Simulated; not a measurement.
# Relaxation of Ba2LaOsO6

The start is Ba2LaOsO6, a borrowed structure type, volume estimated. Where does it settle when we relax the atoms in a fixed cell, and what is it like there?

All numbers below are computed with an electronic-structure code (DFT, PBE, no spin polarisation, plane waves, PAW).

## 1. The system as given

Symmetry: Fm-3m, No. 225, cubic system. Conventional cell: a = 8.581 Å, b = 8.581 Å, c = 8.581 Å, α = 90.00°, β = 90.00°, γ = 90.00°. Ba (site symmetry -43m) has 12 O at 3.04 Å as nearest neighbours. Around La (site symmetry m-3m) lie 6 O at 2.29 Å. Os (site symmetry m-3m) is surrounded by 6 O at 2.00 Å. O (site symmetry 4mm) has 1 Os at 2.00 Å and 1 La at 2.29 Å as nearest neighbours.

Symmetry-reduced, conventional setting; the input below types the cell that was run:

```cif
data_structure
_symmetry_space_group_name_H-M 'Fm-3m'
_symmetry_Int_Tables_number 225
_cell_length_a 8.5812
_cell_length_b 8.5812
_cell_length_c 8.5812
_cell_angle_alpha 90.000
_cell_angle_beta 90.000
_cell_angle_gamma 90.000
_cell_volume 631.89
loop_
_atom_site_label
_atom_site_type_symbol
_atom_site_symmetry_multiplicity
_atom_site_Wyckoff_symbol
_atom_site_fract_x
_atom_site_fract_y
_atom_site_fract_z
_atom_site_occupancy
Ba1 Ba 8 c 0.25000 0.75000 0.75000 1
La1 La 4 b 0.50000 0.00000 0.00000 1
Os1 Os 4 a 0.00000 0.00000 0.00000 1
O1 O 24 e 0.23300 0.00000 0.00000 1
```

The first density is read from a saved solution for the starting cell.

## 2. The relaxation

Contents of input.yaml:

```yaml
crystal:
  lattice:
    - [0.0, 4.290588, 4.290588]
    - [4.290588, 0.0, 4.290588]
    - [4.290588, 4.290588, 0.0]
  atoms:
    - { symbol: Ba, position: [0.25, 0.25, 0.25] }
    - { symbol: Ba, position: [0.75, 0.75, 0.75] }
    - { symbol: La, position: [0.5, 0.5, 0.5] }
    - { symbol: Os, position: [0.0, 0.0, 0.0] }
    - { symbol: O, position: [0.767, 0.233, 0.233] }
    - { symbol: O, position: [0.233, 0.767, 0.233] }
    - { symbol: O, position: [0.233, 0.767, 0.767] }
    - { symbol: O, position: [0.767, 0.233, 0.767] }
    - { symbol: O, position: [0.233, 0.233, 0.767] }
    - { symbol: O, position: [0.767, 0.767, 0.233] }
  symmetry: { tolerance: 0.0003 }
kpoints:
  mp_grid: { grid: [7, 7, 7], shift: [0, 0, 0] }
magnetization:
  spin_polarized: false
scf:
  occupations: { method: fermi_dirac }
  lower_state_search: "off"
hamiltonian:
  pseudopotentials: { kind: paw }
  xc: pbe
basis:
  ecutwfc: 420
  fft_grid_basis: typed
relax:
  max_steps: 40
output:
  forces: true
  stress: true
  eigenvalues: true
  bader: true
  populations: true
  elf: true
  write_potential: true
  volumetric_format: npy
  dos:
    e_range: [-12, 8]
    de: 0.05
    projected: { site_lists: { Ba: [Ba], La: [La], O: [O], Os: [Os] } }
checkpoint:
  read: saved_state
```

Launch:

```console
$ dft run input.yaml --threads 2 --pin off --max-ram 2560MiB --backend cpu --events-out ev --progress --plain --runs-dir out
```

The log of the run:

```text
Warning: output.stress: scf.convergence.dr2_threshold = 1e-7 eV (the SCF's general default) is looser than the 1e-9 eV advised for a printed stress (1e-10 eV for each atom of the cell: 10). What an SCF threshold leaves in a stress goes as its square root, and in the free energy as the threshold itself, and one threshold admits the most on a small cell: of the crystals measured, under no hybrid functional and no lock of the moments, on runs that ended without the residual-converged pass, on stresses that held no estimate of that error, the worst erred by over 100 MPa in a component at 1e-7 eV an atom and by under 5 at 1e-10. Every solve of this run answers to scf.convergence.dr2_threshold, and the tensor of one is reported: a single SCF on the reported geometry and on this run's grids (its basis.xc_grid and basis.ecutrho_ratio typed), with scf.convergence.dr2_threshold at 1e-9 eV or tighter, prints it and tightens no other solve. Else set scf.convergence.dr2_threshold to 1e-9 eV or tighter. The threshold is an SCF's pass mark: one that does not reach it within its budget of iterations ends unconverged, or closes short of it on a stop that the run arms, and scf.convergence.dr2_threshold's page says what that costs each kind of run
Warning: checkpoint.read: basis.xc_grid differs: saved 1, current 2 (points along each axis for each point of the dense box; where the key is left out runs that use forces, runs that use the stress, dielectric runs by a finite field, finite-displacement phonons, runs of phonons.displacement_patterns under a GGA or a meta-GGA, phonons by method: dfpt, dielectric runs by the response, runs on support functions, runs on PAW files under a meta-GGA or a hybrid on one, runs at kind: all_electron or under a hybrid on a GGA, runs under a text's formulas of a gradient, and runs on PAW files that evaluate rPW86 or Becke's exchange or LYP's correlation can take a finer level, which can go by the root key accuracy; a number is taken as typed: the saved number, typed, holds this deck to the state's level, where the deck is accepted there); the SCF iterates at this deck's level from the saved density; a trajectory continued from that state goes on on another energy surface; basis.xc_grid: 1, typed and accepted, keeps it on the saved one
Warning: RAYON_NUM_THREADS=2 ignored (pool sized by the plan → 2); use --threads N
La: projections on atomic orbitals take those of the free atom [Kr 4d10] 4f0 5s2 5p6 5d1 6s2, of charge +0.00 (hamiltonian.pseudopotentials.projection_atoms); the dataset's partial waves leave at most 1.9e-5 of an orbital's norm unspanned inside its sphere
Engine: dft, x86_64-unknown-linux-gnu
Pseudopotentials: kind: paw
Pseudopotential: Ba, paw, valence charge 10, recommended cutoff 420 eV (normal), Ba.paw
Pseudopotential: La, paw, valence charge 11, recommended cutoff 420 eV (normal), La.paw
Pseudopotential: Os, paw, valence charge 16, recommended cutoff 420 eV (normal), Os.paw
Pseudopotential: O, paw, valence charge 6, recommended cutoff 420 eV (normal), O.paw
Functional definition: PBE
  parameter kappa = 0.804
  parameter beta = 0.06672455060314922
  exchange = pbe_x(kappa = kappa, mu = beta*pi^2/3)
  correlation = pbe_c(beta = beta)
Crystal: 10 atoms, lattice volume = 157.972 Å³
Basis set: ecut = 420 eV, 3119 PW (Γ), exchange–correlation on 90×90×90 points (8 copies of the dense FFT grid, shifted against one another)
Bands: 52, of which v1, the nominal top of the filled ones, is band 42 counted from 1 (41 counted from 0)
Symmetry: 48 space group operations
Space group: Fm-3m (ITA 225), of the structure as read, at distance tolerance 1.6e-3 Å
k-points: 20 of 343
Non-local potential: Ba, projectors of the file, l = 0: 3, l = 1: 2, l = 2: 2, l = 3: 2
Non-local potential: La, projectors of the file, l = 0: 3, l = 1: 2, l = 2: 2, l = 3: 3
Non-local potential: Os, projectors of the file, l = 0: 3, l = 1: 2, l = 2: 2, l = 3: 1
Non-local potential: O, projectors of the file, l = 0: 2, l = 1: 2, l = 2: 1
PAW form: soft (Blöchl's): semilocal exchange-correlation on the pseudo side does not see the compensation charge
PAW one-centre angular grid: Ba, 194 points (default); XC on 64 Gauss nodes
PAW one-centre angular grid: La, 590 points (default); XC on 64 Gauss nodes
PAW one-centre angular grid: Os, 590 points (default); XC on 64 Gauss nodes
PAW one-centre angular grid: O, 110 points (default); XC on 64 Gauss nodes
Initial density: read from a saved state, or passed on in memory by an earlier SCF of this step, an earlier step, the calling program or the single point that the run made first
Initial wavefunctions: pseudopotential atomic-orbital guess
Functional: x = pbe(κ = 0.804, μ = 0.2195149727645171), c = pbe(β = 0.06672455060314922)
iter 1 solved again at ethr=1.28e-6 eV; its pass at ethr=3.10e-3 eV (dr2=1.07e-3 eV) is discarded
SCF iter   1: F=—  HF=-32947.102336 eV  |F-HF|=—  |Δ(HF+E_count)|=         —  Δρ=5.36e-4  dr2=4.67e-4  ethr=1.28e-6  ⟨swp⟩=3.1  Hψ=7495  notcnv=0
preconditioner: auto → Kerker (q_TF=auto, 2.451 Å⁻¹)  [metal: Δε(μ)=0.042 eV  Ē_g=12.260 eV  σ=0.100 eV  W_gap=0.11  n_scr=50 (ndim 8)  ℏωp=24.5 eV  f_vac=0.000  D(μ)=7.61/eV (n_scr^D=64)]
SCF iter   2: F=—  HF=-32947.102914 eV  |F-HF|=—  |Δ(HF+E_count)|=   5.78e-4  Δρ=2.79e-4  dr2=1.85e-4  ethr=5.62e-7  ⟨swp⟩=1.0  Hψ=1040  notcnv=0
SCF iter   3: F=—  HF=-32947.103096 eV  |F-HF|=—  |Δ(HF+E_count)|=   1.82e-4  Δρ=5.10e-5  dr2=1.02e-5  ethr=2.23e-7  ⟨swp⟩=2.1  Hψ=1719  notcnv=0
SCF iter   4: F=—  HF=-32947.103235 eV  |F-HF|=—  |Δ(HF+E_count)|=   1.39e-4  Δρ=2.53e-5  dr2=1.45e-6  ethr=1.23e-8  ⟨swp⟩=2.0  Hψ=1705  notcnv=0
iter 5 did not close the SCF: its close was put off for the readings that it lacked (scf_convergence_deferred on its scf_iter line)
SCF iter   5: F=-32947.103236 eV  HF=-32947.103236 eV  |F-HF|=1.78e-8  |Δ(HF+E_count)|=   2.46e-7  Δρ=5.29e-6  dr2=8.29e-8  ethr=1.75e-9  ⟨swp⟩=2.0  Hψ=1712  notcnv=0
SCF iter   6: F=-32947.103236 eV  HF=-32947.103236 eV  |F-HF|=1.95e-9  |Δ(HF+E_count)|=   4.90e-9  Δρ=1.34e-6  dr2=2.61e-9  ethr=9.99e-11  ⟨swp⟩=11.5  Hψ=8248  notcnv=0
SCF 1 converged in 6 iterations: F = -32947.103236 eV  dr2 = 2.61e-9
relax step   1: F+E_penalty+E_count = -32947.10323560 eV  Δ(F+E_penalty+E_count) = +0.000e0 eV  max|allowed force component| = 1.421e0 eV/Å  Δτ_max = 0.0000 Å  (6 SCF iters, accepted)
Initial density: handed on by an earlier stage of this run
Initial wavefunctions: those handed on with the density
iter 1 solved again at ethr=1.03e-4 eV; its pass at ethr=3.10e-3 eV (dr2=8.53e-2 eV) is discarded
SCF iter   1: F=—  HF=-32947.296821 eV  |F-HF|=—  |Δ(HF+E_count)|=         —  Δρ=8.25e-3  dr2=8.37e-2  ethr=1.03e-4  ⟨swp⟩=1.1  Hψ=3262  notcnv=0  defer=62
preconditioner: auto → Kerker (q_TF=auto, 2.451 Å⁻¹)  [metal: Δε(μ)=0.047 eV  Ē_g=12.338 eV  σ=0.100 eV  W_gap=0.12  n_scr=50 (ndim 8)  ℏωp=24.5 eV  f_vac=0.000  D(μ)=7.35/eV (n_scr^D=58)]
SCF iter   2: F=—  HF=-32947.282200 eV  |F-HF|=—  |Δ(HF+E_count)|=   1.46e-2  Δρ=2.78e-3  dr2=7.51e-3  ethr=1.01e-4  ⟨swp⟩=3.3  Hψ=1953  notcnv=0  defer=62
SCF iter   3: F=—  HF=-32947.281909 eV  |F-HF|=—  |Δ(HF+E_count)|=   2.90e-4  Δρ=1.51e-3  dr2=2.43e-3  ethr=9.05e-6  ⟨swp⟩=2.9  Hψ=1772  notcnv=0  defer=63
SCF iter   4: F=—  HF=-32947.281797 eV  |F-HF|=—  |Δ(HF+E_count)|=   1.12e-4  Δρ=2.55e-4  dr2=2.60e-4  ethr=2.93e-6  ⟨swp⟩=2.1  Hψ=1671  notcnv=0  defer=63
SCF iter   5: F=—  HF=-32947.281731 eV  |F-HF|=—  |Δ(HF+E_count)|=   6.57e-5  Δρ=1.12e-4  dr2=4.19e-5  ethr=1.20e-7  ⟨swp⟩=19.9  Hψ=11914  notcnv=0
SCF iter   6: F=-32947.281724 eV  HF=-32947.281724 eV  |F-HF|=1.10e-7  |Δ(HF+E_count)|=   7.42e-6  Δρ=3.02e-5  dr2=1.78e-6  ethr=5.04e-8  ⟨swp⟩=13.9  Hψ=10329  notcnv=0
SCF 2 converged in 6 iterations: F = -32947.281724 eV  dr2 = 1.78e-6
relax step   2: F+E_penalty+E_count = -32947.28172383 eV  Δ(F+E_penalty+E_count) = -1.785e-1 eV  max|allowed force component| = 3.171e-1 eV/Å  Δτ_max = 0.0526 Å  (6 SCF iters, dr2 threshold 1.00e-4 eV, accepted)
SCF iter   1: F=—  HF=-32947.290733 eV  |F-HF|=—  |Δ(HF+E_count)|=         —  Δρ=1.41e-3  dr2=2.51e-3  ethr=2.94e-5  ⟨swp⟩=2.7  Hψ=2116  notcnv=0  defer=40
```

(Part 1 of 2 ends here.)

Timing: the run behind this (10 atoms in its input) needed 95 s (wall time) on 2 threads of AMD EPYC 7R43 (Zen 3), with a peak memory of 0.65 GiB. The host was shared with other jobs. The program was a development build.
